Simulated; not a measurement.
Ta2AlF3: competing structures

All numbers below come from an electronic-structure code, DFT PBE, scalar-relativistic, plane waves, PAW. All cells share a 420 eV cutoff and Γ-centred k meshes spaced at most about 0.3 Å⁻¹ (about 0.25 or finer for metals, 2π included). Spin is collinear in cells that carry moments; the others ran without spin or lost their moments.

Formation energies are uncorrected and refer to the elements' standard structures at the same level (F₂ as a molecule).

These are static total energies at zero pressure. The comparison covers the computed candidates alone. No dispersion correction is applied, so the spacing and binding between layers, chains or molecules are poorly described (P4/mmm at 25.7 Å³/atom, P4/mmm at 17.5 Å³/atom), and this can change margins and order among such cells. These runs have no spin–orbit coupling, which can matter for Ta. The magnetic state reached may not be the lowest.

Invented guesses were relaxed alike, and ends that match in structure, energy and magnetic state were merged. ΔE counts from the first row. Coordination counts F atoms around Al and Ta (those within 1.25 times the shortest such distance or 1.15 times the sum of covalent radii; a plus sign parts nearer from farther groups; the shortest distance is added where it is long for a bond; a slash parts the counts of unlike sites). The ends were matched against large subsets of the Crystallography Open Database and the Materials Project, so a missing match doesn't prove that a structure is unreported.

| # | reached from | type and space group | atoms | Å³/atom | coordination | ΔE (meV/atom) | gap on mesh (eV) | moments | in databases |
| --- | --- | --- | --- | --- | --- | --- | --- | --- | --- |
| 1 | Ca2GePd3 type (R-3m) | R-3m (No. 166) | 6 | 15.3 | Ta 3, Al 6 from 2.7 Å | 0 | 0.00 | none | no match |
| 2 | PrB2Ru3 type (P6/mmm) | P6/mmm (No. 191) | 6 | 13.8 | Ta 6, Al 12 from 3.2 Å | 302 | 0.00 | none | no match |
| 3 | random cell | P-62m (No. 189) | 6 | 15.6 | Ta 3, Al 3 from 2.2 Å | 414 | 0.00 | none | no match |
| 4 | random cell | P4/mmm (No. 123) | 6 | 25.7 | Ta 2+4/8+2 from 5.0 Å, Al 2 from 4.3 Å | 550 | 0.00 | none | no match |
| 5 | MgSc3Ru2 type (P4/mmm) | P4/mmm (No. 123) | 6 | 17.5 | Ta 8, Al 8 from 3.9 Å | 802 | 0.00 | none | no match |
| 6 | Li3MnAs2 type (P-4m2) | P-4m2 (No. 115) | 6 | 15.7 | Ta 6, Al 2 from 2.4 Å | 998 | 0.00 | parallel, 0.2 μB | no match |

The lowest: Space group R-3m (No. 166), trigonal, a = 4.710 Å, c = 14.296 Å. Ta has 3 F at 2.11 Å, 3 Al at 2.82 Å and 3 Ta at 3.12 Å; Al is surrounded by 6 F at 2.74 Å and 6 Ta at 2.82 Å; F is surrounded by 2 Ta at 2.11 Å, 4 F at 2.36 Å and 2 Al at 2.74 Å. Its energy over the elements is −1.28 eV/atom. Whether it is stable depends on the other phases of the system, which aren't compared here. An observed structure of this formula, if there is one, may be missing.

Space group R-3m:H (No. 166). a = 4.710 Å, b = 4.710 Å, c = 14.296 Å, α = 90.00°, β = 90.00°, γ = 120.00°
```tsv
atom	site	symmetry	x	y	z
Ta	6c	3m	0.0000	0.0000	0.7800
Al	3b	-3m	0.6667	0.3333	0.8333
F	9e	.2/m	0.5000	0.0000	0.0000
```

The second: Space group P6/mmm (No. 191), hexagonal, a = 4.988 Å, c = 3.853 Å. Around Ta lie 6 F at 2.41 Å, 3 Al at 2.88 Å and 3 Ta at 2.88 Å; around Al lie 6 Ta at 2.88 Å and 12 F at 3.15 Å; around F lie 4 Ta at 2.41 Å, 4 F at 2.49 Å and 4 Al at 3.15 Å. Counting F atoms around Al and Ta, the first has Ta 3, Al 6 from 2.7 Å and the second has Ta 6, Al 12 from 3.2 Å. Cells relaxed within their symmetry can be saddle points.

```cif
data_structure
_symmetry_space_group_name_H-M 'P6/mmm'
_symmetry_Int_Tables_number 191
_cell_length_a 4.9877
_cell_length_b 4.9877
_cell_length_c 3.8534
_cell_angle_alpha 90.000
_cell_angle_beta 90.000
_cell_angle_gamma 120.000
_cell_volume 83.02
loop_
_atom_site_label
_atom_site_type_symbol
_atom_site_symmetry_multiplicity
_atom_site_Wyckoff_symbol
_atom_site_fract_x
_atom_site_fract_y
_atom_site_fract_z
_atom_site_occupancy
Ta1 Ta 2 c 0.66667 0.33333 0.00000 1
Al1 Al 1 a 0.00000 0.00000 0.00000 1
F1 F 3 g 0.00000 0.50000 0.50000 1
```

Some types were kept out of the candidates beforehand, so the set may lack a known form.
